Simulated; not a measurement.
# CuGe3: from a trial structure to a relaxed crystal

Method: DFT PBE, scalar-relativistic, plane waves, PAW. Cutoff 420 eV, Γ-centred k mesh, Gaussian smearing, no spin polarisation in the final step.

The start puts CuGe3 on the BiF3 (D0_3) structure type (Fm-3m, No. 225), with Cu in place of Bi, Ge in place of F, at a guessed volume.

```
CELL_PARAMETERS angstrom
0.00000 3.35317 3.35317
3.35317 0.00000 3.35317
3.35317 3.35317 0.00000
ATOMIC_POSITIONS crystal
Cu 0.00000 0.00000 0.00000
Ge 0.50000 0.50000 0.50000
Ge 0.25000 0.25000 0.25000
Ge 0.75000 0.75000 0.75000
```

Steps on the 4×4×4 mesh (4 atoms). 4 of 5 steps are shown, and the free energy counts from the last. Trial steps that were taken back and renewals of the plane-wave basis can be among the rows.

```json
{"step": "1", "ΔF (meV/atom)": "24.7", "V (Å³/atom)": "18.85", "P (GPa)": "-5.15"}
{"step": "2", "ΔF (meV/atom)": "7.7", "V (Å³/atom)": "16.68", "P (GPa)": "3.76"}
{"step": "3", "ΔF (meV/atom)": "-0.2", "V (Å³/atom)": "17.53", "P (GPa)": "-0.49"}
{"step": "5", "ΔF (meV/atom)": "0.0", "V (Å³/atom)": "17.42", "P (GPa)": "0.00"}
```

A final relaxation ran on a 12×12×12 mesh. The relaxed crystal, Fm-3m (No. 225):

```cif
data_structure
_symmetry_space_group_name_H-M 'Fm-3m'
_symmetry_Int_Tables_number 225
_cell_length_a 6.5370
_cell_length_b 6.5370
_cell_length_c 6.5370
_cell_angle_alpha 90.000
_cell_angle_beta 90.000
_cell_angle_gamma 90.000
_cell_volume 279.34
loop_
_atom_site_label
_atom_site_type_symbol
_atom_site_symmetry_multiplicity
_atom_site_Wyckoff_symbol
_atom_site_fract_x
_atom_site_fract_y
_atom_site_fract_z
_atom_site_occupancy
Cu1 Cu 4 a 0.00000 0.00000 0.00000 1
Ge1 Ge 4 b 0.50000 0.00000 0.00000 1
Ge2 Ge 8 c 0.25000 0.75000 0.75000 1
```

For CuGe3, the volume per atom is 17.46 Å³. The density is 6.69 g/cm³. The energy over the elements is 0.35 eV/atom and the gap on the 12×12×12 mesh is 0 eV (a metal).

The zero of energy is the elements' standard structures at the same level; no fitted shifts are applied.

The final run used a 12×12×12 mesh on its 4-atom cell and 0.10 eV smearing. For metals, differences of a few meV/atom aren't resolved.

Symmetry constrained the relaxation, so the result can be a saddle point.

Cost: 3 runs of about 0.91 core-minutes in all, on Arm Neoverse V1 (shared hosts).